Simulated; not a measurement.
Theory: DFT PBE, scalar-relativistic, plane waves, PAW. All cells share a 420 eV cutoff and Γ-centred k meshes spaced at most about 0.3 Å⁻¹ (about 0.25 or finer for metals, 2π included). No spin polarisation in the final relaxations.

All energies are static (0 K, no zero-point motion).

Two relaxed structures of ReBPt:

1.

```yaml
crystal:
  lattice:
    - [2.98842, 0.00000, 0.00000]
    - [0.00000, 2.98842, 0.00000]
    - [0.00000, 0.00000, 8.76604]
  atoms:
    - { symbol: Re, position: [0.00000, 0.50000, 0.41828] }
    - { symbol: Re, position: [0.50000, 0.00000, 0.58172] }
    - { symbol: B, position: [0.00000, 0.00000, 0.00000] }
    - { symbol: B, position: [0.50000, 0.50000, 0.00000] }
    - { symbol: Pt, position: [0.00000, 0.50000, 0.82489] }
    - { symbol: Pt, position: [0.50000, 0.00000, 0.17511] }
```

2.

```yaml
crystal:
  lattice:
    - [3.75255, 0.00000, 0.00000]
    - [-1.87628, 3.24981, 0.00000]
    - [0.00000, 0.00000, 3.23505]
  atoms:
    - { symbol: Re, position: [0.00000, 0.00000, 0.50000] }
    - { symbol: B, position: [0.33333, 0.66667, 0.50000] }
    - { symbol: Pt, position: [0.66667, 0.33333, 0.00000] }
```

Question: Which form is favoured at zero pressure, and by what margin per atom?

Answer: Cell 1 is lower, by 278 meV/atom. Cell 1 has space group P4/nmm (No. 129), 13.0 Å³/atom and no gap on its mesh; cell 2 has space group P-6m2 (No. 187), 13.2 Å³/atom and no gap. Counting B atoms around Pt and Re (those within 1.25 times the shortest such distance or 1.15 times the sum of covalent radii; the shortest distance is added where it is long for a bond), cell 1 has Re 4 from 4.0 Å, Pt 4 and cell 2 has Re 3, Pt 6 from 2.7 Å. Even the lower one lies +0.11 eV/atom against the reference forms of the elements (uncorrected), so neither is stable at this level. In cell 1, around Re lie 4 Re at 2.55 Å, 4 Re at 2.99 Å and 4 Pt at 3.00 Å; B is surrounded by 4 B at 2.11 Å and 4 Pt at 2.14 Å; Pt has 4 B at 2.14 Å, 4 Pt at 2.99 Å and 4 Re at 3.00 Å. In cell 2, around Re lie 3 B at 2.17 Å, 6 Pt at 2.70 Å and 2 Re at 3.24 Å; B has 3 Re at 2.17 Å and 6 Pt at 2.70 Å; around Pt lie 6 B at 2.70 Å and 6 Re at 2.70 Å. Both come from invented guesses. A third cell relaxed alike, in P4/nmm, lies 110 meV/atom below the lower of the two.

Spin–orbit coupling, which can matter for Pt and Re, is left out. Cells relaxed within their symmetry can be saddle points; a later kick test found a lower structure for ReBPt P-6m2.

Timing: 3 of the runs behind this (PBE cell relaxation; inputs of 3 to 6 atoms) needed 58 s to 2.3 min of wall time each, on one thread of Arm Neoverse V1. Launch command: `dft run input.yaml --threads 1 --pin off --max-ram 2560MiB --backend cpu --events-out ev --progress --plain --runs-dir out`. The hosts were shared, so the times are rough. The program was a development build.
